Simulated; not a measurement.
B₃Sb₂As as one 6-atom ordering (Imm2) on the zincblende lattice, relaxed with r2SCAN. It is orthorhombic, Imm2 (No. 44); a = 3.602 Å, b = 10.806 Å, c = 5.101 Å in the conventional setting, 16.54 Å³ an atom. As has 4 B at 2.07–2.14 Å; B has 2 As at 2.14 Å and 2 Sb at 2.27 Å; Sb has 4 B at 2.25–2.27 Å; B has 1 As at 2.07 Å and 3 Sb at 2.25–2.27 Å.

```cif
data_structure
_symmetry_space_group_name_H-M 'Imm2'
_symmetry_Int_Tables_number 44
_cell_length_a 3.6016
_cell_length_b 10.8064
_cell_length_c 5.1006
_cell_angle_alpha 90.000
_cell_angle_beta 90.000
_cell_angle_gamma 90.000
_cell_volume 198.52
loop_
_atom_site_label
_atom_site_type_symbol
_atom_site_symmetry_multiplicity
_atom_site_Wyckoff_symbol
_atom_site_fract_x
_atom_site_fract_y
_atom_site_fract_z
_atom_site_occupancy
As1 As 2 a 0.00000 0.00000 0.99675 1
B1 B 2 b 0.50000 0.00000 0.22375 1
Sb1 Sb 4 d 0.00000 0.33504 0.00086 1
B2 B 4 d 0.50000 0.34291 0.26390 1
```

The questions ask for values computed with a PAW code on this geometry. The cell comes from a prototype generator: it can be a known phase or a hypothetical one. No magnetic order is allowed.

Problem. What gap does r2SCAN give, and where are the band edges?

Solution. r2SCAN gives an indirect gap of 0.84 eV, from Γ to G₀–X (0.48 of the way from G₀); the least direct gap is 1.45 eV at Γ–X (0.60 of the way from Γ).

Problem. What does PBE give for the gap (8×8×8 mesh)?

Solution. With PBE the valence top lies at Γ and the conduction bottom at G₀–X (0.50 of the way from G₀), 0.71 eV higher; the smallest vertical gap, at Γ–X (0.60 of the way from Γ), is 1.28 eV. The gap differs by -0.13 eV from r2SCAN's.

Problem. What does PBE+SOC give for the gap (8×8×8 mesh)?

Solution. The PBE+SOC gap is indirect, 0.66 eV (Γ to G₀–X (0.48 of the way from G₀)), below the direct gap of 1.28 eV at Γ–X (0.60 of the way from Γ). Spin-orbit coupling itself accounts for -0.049 eV. The gap differs by -0.18 eV from r2SCAN's.

Problem. What does HSE06 give for the gap (6×6×6 mesh)?

Solution. The HSE06 gap is indirect, 1.25 eV (Γ to G₀–X (0.48 of the way from G₀)), below the direct gap of 1.89 eV at X. The gap differs by +0.41 eV from r2SCAN's.

Problem. Roughly how does the cost of the HSE06 run (6×6×6) compare with r2SCAN's (8×8×8)?

Solution. About 16 times as much (27 core-minutes against 100 core-seconds, on 4 threads of Arm Neoverse V1, with other jobs on the host).

Problem. What do these levels agree on?

Solution. r2SCAN covers 24 % of the step from PBE to HSE06, while HSE06 needs about 16 times r2SCAN's rough cost (on a coarser mesh). Spin-orbit coupling moves the least or the direct gap by up to 0.05 eV, so it can be left out where a tenth of an eV counts. All these functionals give a gap of the same kind, indirect.

Only the levels marked +SOC include spin-orbit coupling.

Where an edge lies off the special points, it is a point of the mesh or the k point where a search put PBE's edge or least direct gap, reused for the other functionals, whose own edges may lie a little apart.
